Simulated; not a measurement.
The cell was built from the wurtzite type and relaxed in the same program, and has space group P6_3/mmc; it needn't be a known or the stable phase. The relaxation left the symmetry of that type.

Input and log of a run on AgF: DFT, PBE, PAW with the program's default frozen-core files, scalar-relativistic.

```yaml
crystal:
  lattice:
    - [4.1926471072, 0.0, 0.0]
    - [-2.0963235536, 3.6309389039, 0.0]
    - [0.0, 0.0, 4.990391973]
  atoms:
    - { symbol: Ag, position: [0.3333333333, 0.6666666667, -0.0620005415] }
    - { symbol: Ag, position: [0.6666666667, 0.3333333333, 0.4379994585] }
    - { symbol: F, position: [0.3333333333, 0.6666666667, 0.4380005415] }
    - { symbol: F, position: [0.6666666667, 0.3333333333, 0.9380005415] }
kpoints:
  mp_grid: { grid: [11, 11, 6] }
  band_path:
    path:
      - [0.0, 0.0, 0.0]
      - [0.5, 0.0, 0.0]
      - [0.3333333333, 0.3333333333, 0.0]
      - [0.0, 0.0, 0.0]
      - [0.0, 0.0, 0.5]
      - [0.5, 0.0, 0.5]
      - [0.3333333333, 0.3333333333, 0.5]
      - [0.0, 0.0, 0.5]
      - [0.5, 0.0, 0.5]
    npoints: 8
scf:
  occupations: { method: fermi_dirac, width: 0.08 }
hamiltonian:
  xc: pbe
  pseudopotentials: { kind: paw }
output:
  forces: true
  stress: true
  eigenvalues: true
  efg: { contact_densities: true }
  populations: true
  bader: true
  dos: { projected: true, de: 0.2, e_range: [-14, 8] }
```

Output:

```
Warning: the atoms were moved onto the symmetric positions of the space group found under crystal.symmetry.tolerance 1.0e-5 (fractional; no operation is sought that the atoms, as they stand in a round, miss by more than twice it, and no atom is moved by as much as it), and the run uses the moved positions. Before a round's move an operation carried an atom to 5.40e-6 Å from where it should land, the largest such distance. Atom 0 (counting from 0) moved farthest, by 2.70e-6 Å; the longest move in fractions of the cell, of whichever atom, is 0.05 of the tolerance, in 1 round. To run the atoms as typed, lower crystal.symmetry.tolerance until the operations that they miss are no longer found, or set crystal.symmetry.detect: false (a key that needs symmetry detection or time reversal refuses this as the deck is read). The positions used, in the order of the run's atom list: position: [0.3333333333333333, 0.6666666666666666, -0.062]; position: [0.6666666666666666, 0.3333333333333333, 0.438]; position: [0.3333333333333333, 0.6666666666666666, 0.438]; position: [0.6666666666666666, 0.3333333333333333, 0.938]; The lattice was moved too: crystal.lattice keeps the space group found at crystal.symmetry.tolerance 1.0e-5 only nearly: the operation that it misses by the most changes a squared length by the fraction 1.84e-11. The run uses the lattice that is a stretch of the typed one, with no rotation, onto the one that keeps every operation to a double's rounding (on a very oblique basis the stretch itself rounds by more); the deck's lattice vector that moved farthest moved by 2.22e-11 Å. To run the lattice as typed, set crystal.symmetry.detect: false, as for the atoms. crystal.lattice made exact, in Å and degrees: [[4.19264710717775, 0.0, 0.0], [-2.096323553588875, 3.630938903919269, 0.0], [0.0, 0.0, 4.990391973]]. Pasted over the deck's crystal.lattice, beside positions in fractional coordinates, it runs the same cell (given as lengths and angles, that cell in the form's own orientation, a rigid turn of the misfit's size from the one run here, for which a checkpoint.post_process_only pass over this run's state can be refused: where this run relaxes nothing, give such a pass this deck's own crystal.lattice, as typed; behind a relaxation, as crystal.lattice, the state's own cell, identity.cell in its checkpoint.json), and a matrix so pasted ends this notice, except on a very skew basis of the lattice, where the rounding of the pasted numbers themselves can read as a misfit: the cell is then moved again, and that move is told again. The lattice as run is in this notice's lattice.as_run_ang field (Run.prep()["deck_notices"] in Python, the deck_notice line of an events file, deck_notices of dft run --dry-run=json, or deck_notices in record.json in the deck's checkpoint.write directory).
Ag: output.efg is read without spin–orbit coupling, which moves field gradients at and beside such atoms by some per cent and up to a factor of two; PAW files take it under magnetization.noncollinear and magnetization.spin_orbit
Engine: dft
Pseudopotentials: kind: paw
Pseudopotential: Ag, paw, valence charge 19, recommended cutoff 420 eV (normal)
Pseudopotential: F, paw, valence charge 7, recommended cutoff 420 eV (normal)
Functional definition: PBE
  parameter kappa = 0.804
  parameter beta = 0.06672455060314922
  exchange = pbe_x(kappa = kappa, mu = beta*pi^2/3)
  correlation = pbe_c(beta = beta)
Crystal: 4 atoms, lattice volume = 75.970 Å³
Basis set: ecut = 420 eV, 1463 PW (Γ), exchange–correlation on 60×60×72 points (8 copies of the dense FFT grid, shifted against one another)
Bands: 32, of which v1, the nominal top of the filled ones, is band 26 counted from 1 (25 counted from 0)
Symmetry: 24 space group operations
Space group: P63/mmc (ITA 194), of the structure as read, at distance tolerance 4.2e-5 Å
k-points: 64 of 726
Non-local potential: Ag, projectors of the file, l = 0: 3, l = 1: 2, l = 2: 2, l = 3: 1
Non-local potential: F, projectors of the file, l = 0: 2, l = 1: 2, l = 2: 1
PAW form: soft (Blöchl's): semilocal exchange-correlation on the pseudo side does not see the compensation charge
PAW one-centre angular grid: Ag, 590 points (default); XC on 64 Gauss nodes
PAW one-centre angular grid: F, 110 points (default); XC on 64 Gauss nodes
Initial density: superposition of atomic densities (neutral atoms: chi_scale 0, normalization atom), corrected by the library's trained network
Initial wavefunctions: pseudopotential atomic-orbital guess
Functional: x = pbe(κ = 0.804, μ = 0.2195149727645171), c = pbe(β = 0.06672455060314922)
SCF iter   1: F=—  HF=-16795.875491 eV  |F-HF|=—  |Δ(HF+E_count)|=         —  Δρ=2.60e-3  dr2=6.73e-3  ethr=1.77e-3  ⟨swp⟩=5.5  Hψ=7175  notcnv=0  defer=14
preconditioner: auto → Resta (q_TF=auto, 2.561 Å⁻¹)  ε∞=5.9  [insulator: Δε(μ)=0.234 eV  Ē_g=11.536 eV  σ=0.080 eV  W_gap=0.58  n_scr=22 (ndim 8)  ℏωp=25.6 eV  f_vac=0.218  D(μ)=0.16/eV (n_scr^D=0)  ε∞_Penn≈5.9]
SCF iter   2: F=—  HF=-16795.875666 eV  |F-HF|=—  |Δ(HF+E_count)|=   1.75e-4  Δρ=1.07e-3  dr2=1.26e-3  ethr=1.30e-5  ⟨swp⟩=2.1  Hψ=3389  notcnv=0  defer=17
SCF iter   3: F=—  HF=-16795.875881 eV  |F-HF|=—  |Δ(HF+E_count)|=   2.15e-4  Δρ=5.05e-4  dr2=4.19e-4  ethr=2.42e-6  ⟨swp⟩=1.0  Hψ=1956  notcnv=0  defer=17
SCF iter   4: F=—  HF=-16795.876112 eV  |F-HF|=—  |Δ(HF+E_count)|=   2.32e-4  Δρ=2.35e-4  dr2=3.96e-5  ethr=8.07e-7  ⟨swp⟩=2.0  Hψ=2915  notcnv=0  defer=17
SCF iter   5: F=—  HF=-16795.876336 eV  |F-HF|=—  |Δ(HF+E_count)|=   2.23e-4  Δρ=2.24e-4  dr2=2.87e-5  ethr=7.62e-8  ⟨swp⟩=2.0  Hψ=3108  notcnv=0  defer=17
SCF iter   6: F=—  HF=-16795.876343 eV  |F-HF|=—  |Δ(HF+E_count)|=   7.30e-6  Δρ=5.07e-5  dr2=1.30e-6  ethr=5.51e-8  ⟨swp⟩=2.0  Hψ=3101  notcnv=0  defer=17
SCF iter   7: F=-16795.876346 eV  HF=-16795.876346 eV  |F-HF|=1.20e-7  |Δ(HF+E_count)|=   3.34e-6  Δρ=9.01e-6  dr2=5.15e-8  ethr=1.92e-10  ⟨swp⟩=6.6  Hψ=9948  notcnv=0
SCF 1 converged in 7 iterations: F = -16795.876346 eV  dr2 = 5.15e-8
  greatest PAW one-centre occupation: 1.000 electrons in one spin orbital (limit 2), on the Ag atom at site 1 (counted from 0), in its partial waves of l = 0
NSCF: frozen V_eff on 65 k-points
SCF converged after 7 iterations
Free energy (F): -16795.876346 eV
Harris-Foulkes:  -16795.876346 eV  (|F-HF|=1.20e-7)
Internal energy: -16795.870588 eV  (E = F + TS)
E sigma→0 (E₀):  -16795.873467 eV
Entropy (-TS):   -0.005758 eV (-1.440 meV/atom)
Fermi energy:    6.216149 eV
--- Per-component energies (eV) ---
  E_band       = -829.678101
  E_kinetic    = 1467.358839
  E_local      = -7454.002961  (includes V_loc(G=0)·N_el)
  E_nonlocal   = 316.727215
  E_hartree    = 3236.824650
  E_xc         = -523.714302
  E_vxc        = -666.415977  (∫ρ·V_xc dr)
  E_paw        = -8212.728980  (= ΣΔE_a)
  E_vpaw       = -967.009856  (= ΣTr[D̂ρ^β])
  E_aug_tail   = 0.004618  (compensation charges beyond the density's cutoff)
  E_ewald      = -5626.339667
  E_smearing   = -0.005758  (= −TS)
  E_closure    = -0.000000  (closes the sum)
  Σ components = -16795.876346   (vs F -16795.876346, Δ=0.00e0)
--- Forces (eV/Å), atoms counted from 1 ---
  atom   1  Ag    -0.00000000     0.00000000     0.00000000
  atom   2  Ag     0.00000000    -0.00000000     0.00000000
  atom   3  F      0.00000000    -0.00000000     0.00000000
  atom   4  F      0.00000000     0.00000000     0.00000000
  max |Σ_I F_I| component: 1.39e-17 eV/Å
--- Stress (GPa, compression-positive) ---
        0.019212       0.000000       0.000000
        0.000000       0.019212       0.000000
        0.000000       0.000000      -0.020625
  P = ⅓ Tr σ = 0.0059 GPa (0.059 kbar)
--- PAW observables at the nuclei: V_zz in 10²¹ V/m², potentials from the cell's mean, atoms counted from 1 ---
  atom   1  Ag V_zz =    -0.211674   η = 0.0000   by run symmetry: allowed
            electrostatic potential = -7474.019722 V   contact ρ = 948326.476693 e/Å³
  atom   2  Ag V_zz =    -0.211674   η = 0.0000   by run symmetry: allowed
            electrostatic potential = -7474.019722 V   contact ρ = 948326.476693 e/Å³
  atom   3  F  V_zz =    +0.665104   η = 0.0000   by run symmetry: allowed
            electrostatic potential = -738.182026 V   contact ρ = 3129.379705 e/Å³
  atom   4  F  V_zz =    +0.665104   η = 0.0000   by run symmetry: allowed
            electrostatic potential = -738.182026 V   contact ρ = 3129.379705 e/Å³
--- Band table (eV; the first three rows and the last of 64) ---
  k-point 0: bands = ["-82.9377", "-82.9368", "-46.4912", "-46.4912", "-46.4881", "-46.4865", "-46.4865", "-46.4763", "-15.8127", "-15.6930", "1.8512", "1.8512", "1.9797", "2.0331", "2.0331", "2.9637", "4.2456", "4.2456", "4.6490", "4.7037", "4.8407", "4.8407", "5.5995", "5.5995", "5.6030", "5.6030", "6.0200", "11.4939", "13.3172", "16.8812", "16.8812", "16.9546"]
  k-point 1: bands = ["-82.9376", "-82.9368", "-46.4908", "-46.4908", "-46.4874", "-46.4868", "-46.4868", "-46.4771", "-15.8012", "-15.6974", "1.8428", "1.8428", "1.8542", "1.9946", "1.9946", "2.5686", "4.3252", "4.3252", "4.8371", "4.8371", "4.8505", "4.9098", "5.6018", "5.6018", "5.6053", "5.6053", "6.3935", "10.8361", "14.1592", "16.8144", "16.8144", "16.8577"]
  k-point 2: bands = ["-82.9374", "-82.9370", "-46.4900", "-46.4900", "-46.4877", "-46.4877", "-46.4852", "-46.4793", "-15.7721", "-15.7121", "1.6680", "1.8332", "1.8332", "1.9151", "1.9151", "2.0014", "4.5081", "4.5081", "4.8004", "4.8004", "5.0971", "5.1468", "5.6077", "5.6077", "5.6102", "5.6102", "7.3868", "9.7523", "15.7923", "16.6758", "16.6758", "16.6795"]
  k-point 63: bands = ["-82.9372", "-82.9372", "-46.4920", "-46.4920", "-46.4894", "-46.4894", "-46.4798", "-46.4798", "-15.7133", "-15.7133", "1.4485", "1.4485", "2.0999", "2.0999", "2.2024", "2.2024", "4.4391", "4.4391", "4.7088", "4.7088", "4.8397", "4.8397", "4.9077", "4.9077", "5.9426", "5.9426", "11.6810", "11.6810", "12.4697", "12.4697", "13.4382", "13.4382"]
--- Löwdin populations: 4 sites ---
  site symbol       q [e]
     0     Ag     18.2886
     1     Ag     18.2886
     2      F      7.6375
     3      F      7.6375
  spilling = 0.002844 (of n_electrons = 52.000000)
--- Bader charges: 4 sites ---
  site symbol  charge [e]  shift [e]
     0     Ag      0.7188     0.0008
     1     Ag      0.7188     0.0008
     2      F     -0.7188     0.0008
     3      F     -0.7188     0.0008
  estimated error of the sums over rays = 3.3e-4 e
```

Timing: the run behind this (4 atoms in its input) took 37 s of wall time on one thread (processor not recorded). The program was a development build.
